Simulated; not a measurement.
Below is a relaxed structure of Zn3SO2. The cell was found from a structure generator's guess, not taken from experiment.

These are results of DFT PBE, scalar-relativistic, plane waves, PAW, not measurements. Cutoff 420 eV, Γ-centred mesh, Gaussian smearing, no spin polarisation.

```xyz
6
Lattice="3.2621 0.0000 0.0000 -1.6310 2.8250 0.0000 0.0000 0.0000 7.9330" Properties=species:S:1:pos:R:3 pbc="T T T"
Zn    1.6310    0.9417    2.3985
Zn    0.0000    1.8834    5.5345
Zn    0.0000    0.0000    0.0000
S     0.0000    0.0000    3.9665
O     1.6310    0.9417    6.7459
O     0.0000    1.8834    1.1872
```

The zero of energy is the elements' standard structures at the same level (O₂ as a molecule); no fitted shifts are applied.

Task: Find its symmetry and describe it.

Result: P-3m1 (No. 164), with S and O ordered on rock salt sites. Conventional cell: a = 3.262 Å, c = 7.933 Å. Zn on a site of symmetry 3m has 3 O at 2.24 Å and 3 S at 2.45 Å; around Zn on a site of symmetry -3m lie 6 O at 2.23 Å; around S lie 6 Zn at 2.45 Å; O is surrounded by 6 Zn at 2.23–2.24 Å.

Task: How far does it lie from the elements in energy?

Result: −0.89 eV/atom.

Task: Is it a metal?

Result: There is no gap on the 12×12×6 mesh, but valence and conduction bands overlap by only 0.11 eV, so at this level it is a semimetal.

The last run used a 12×12×6 mesh (in the run's order of axes) for its 6-atom cell and Gaussian smearing of 0.10 eV. The zero gap may come from the functional, which often closes small gaps. The reference form of S is held partly by dispersion forces, which this level lacks. A structure relaxed within its symmetry needn't be a true minimum. Another cell of Zn3SO2 relaxed alike, in P3m1, lies 214 meV/atom lower, so this cell isn't the stable form at this level.

Wall times with 6 atoms in the input, where recorded: PBE single point (2 runs), 3 to 9.3 s each; PBE cell relaxation (3 runs), 19 s to 1.9 min each. They ran on one thread of Arm Neoverse V2. Launch command: `dft run input.yaml --threads 1 --pin off --max-ram 2560MiB --backend cpu --events-out ev --progress --plain --runs-dir out`. This isn't a like-for-like benchmark. The hosts were shared with other jobs. The program was a development build.
